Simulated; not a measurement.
The calculation used DFT PBE, scalar-relativistic, plane waves, PAW. All cells share a 420 eV cutoff and Γ-centred k meshes spaced at most about 0.3 Å⁻¹ (2π included). No spin polarisation.

These are static total energies at zero pressure.

Two forms of ZnCd2Se3 were relaxed alike.

A.

```xyz
6
Lattice="-2.1271 2.1271 9.1344 2.1271 -2.1271 9.1344 2.1271 2.1271 -9.1344" Properties=species:S:1:pos:R:3 pbc="T T T"
Zn    0.0000    0.0000    9.1344
Cd    0.0000    0.0000   15.3102
Cd    0.0000    0.0000    2.9586
Se    2.1271    0.0000    7.7919
Se    2.1271    0.0000    1.3425
Se    0.0000    2.1271    4.5672
```

B.

```xyz
6
Lattice="4.2647 0.0000 0.0000 -2.1324 3.6933 0.0000 0.0000 0.0000 10.5206" Properties=species:S:1:pos:R:3 pbc="T T T"
Zn    0.0000    0.0000    7.0215
Cd    0.0000    2.4622   10.4231
Cd    2.1324    1.2311    3.5624
Se    0.0000    2.4622    7.7469
Se    0.0000    0.0000    4.5428
Se    2.1324    1.2311    0.8953
```

Question: Which would you expect to be lower, and how large is the difference?

Answer: A is lower, by 9 meV/atom. A has Zn and Cd ordered on zinc blende sites, space group I-4m2 (No. 119), 27.6 Å³/atom and a gap of 0.61 eV on its mesh; B has Zn and Cd ordered on zinc blende sites, space group P3m1 (No. 156), 27.6 Å³/atom and a gap of 0.55 eV. In A, Zn is surrounded by 4 Se at 2.52 Å; around Cd lie 4 Se at 2.67 Å; around Se on a site of symmetry 2mm lie 2 Zn at 2.52 Å and 2 Cd at 2.67 Å; 1 more site not described. In B, around Zn lie 4 Se at 2.48–2.57 Å; Cd on its first site is surrounded by 4 Se at 2.65–2.68 Å; Se on its first site is surrounded by 3 Zn at 2.57 Å and 1 Cd at 2.68 Å; 3 more sites not described. Both come from invented guesses. Shaken at random and relaxed again, B came back. Checks on B: no imaginary mode on a 2×2×1 q mesh.

Kohn–Sham gaps at this level usually fall short of measured ones. Cells without such a test can be saddle points.
